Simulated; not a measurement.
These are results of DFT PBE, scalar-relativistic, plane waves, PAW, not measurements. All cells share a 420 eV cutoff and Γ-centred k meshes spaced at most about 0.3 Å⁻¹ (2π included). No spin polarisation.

These are static total energies at zero pressure.

Compare these two cells of LiZnF3, each relaxed at this level.

1.

```yaml
crystal:
  lattice:
    - [-1.89929, 1.89929, 5.23014]
    - [1.89929, -1.89929, 5.23014]
    - [1.89929, 1.89929, -5.23014]
  atoms:
    - { symbol: Li, position: [0.76127, 0.76127, 0.00000] }
    - { symbol: Zn, position: [0.41370, 0.41370, 0.00000] }
    - { symbol: F, position: [0.33929, 0.83929, 0.50000] }
    - { symbol: F, position: [0.83929, 0.33929, 0.50000] }
    - { symbol: F, position: [0.59116, 0.59116, 0.00000] }
```

2.

```yaml
crystal:
  lattice:
    - [2.62069, 1.51306, 4.72480]
    - [-2.62069, 1.51306, 4.72480]
    - [0.00000, -3.02611, 4.72480]
  atoms:
    - { symbol: Li, position: [0.25000, 0.25000, 0.25000] }
    - { symbol: Li, position: [0.75000, 0.75000, 0.75000] }
    - { symbol: Zn, position: [0.00000, 0.00000, 0.00000] }
    - { symbol: Zn, position: [0.50000, 0.50000, 0.50000] }
    - { symbol: F, position: [0.60390, 0.25000, 0.89610] }
    - { symbol: F, position: [0.25000, 0.89610, 0.60390] }
    - { symbol: F, position: [0.10390, 0.39610, 0.75000] }
    - { symbol: F, position: [0.89610, 0.60390, 0.25000] }
    - { symbol: F, position: [0.39610, 0.75000, 0.10390] }
    - { symbol: F, position: [0.75000, 0.10390, 0.39610] }
```

Problem. Which would you expect to be lower, and how large is the difference?

Solution. Cell 2 is lower, by 27 meV/atom. Cell 1 has space group I4mm (No. 107), 15.1 Å³/atom and a gap of 4.55 eV on its mesh; cell 2 has space group R-3c (No. 167), 11.2 Å³/atom and a gap of 4.21 eV. Counting F atoms around Li and Zn (those within 1.25 times the shortest such distance or 1.15 times the sum of covalent radii; a plus sign parts nearer from farther groups), cell 1 has Li 1+4, Zn 1+4 and cell 2 has Li 3, Zn 6. The denser one is the lower, and pressure would at first widen the difference. In cell 1, Li has 1 F at 1.78 Å and 4 F at 2.07 Å; around Zn lie 1 F at 1.86 Å and 4 F at 2.05 Å; F on a site of symmetry 2mm has 2 Zn at 2.05 Å and 2 Li at 2.07 Å; 1 more site not described. In cell 2, Li is surrounded by 3 F at 1.85 Å; Zn is surrounded by 6 F at 2.07 Å; around F lie 1 Li at 1.85 Å and 2 Zn at 2.07 Å. Both come from invented guesses. The lowest form computed isn't among them: it has space group R-3 (No. 148), 11.2 Å³/atom and lies 6 meV/atom below the best shown.

Kohn–Sham gaps at this level usually fall short of measured ones. Cells relaxed within their symmetry can be saddle points. Some candidate types were left out of the draw beforehand, so a known form may be missing.
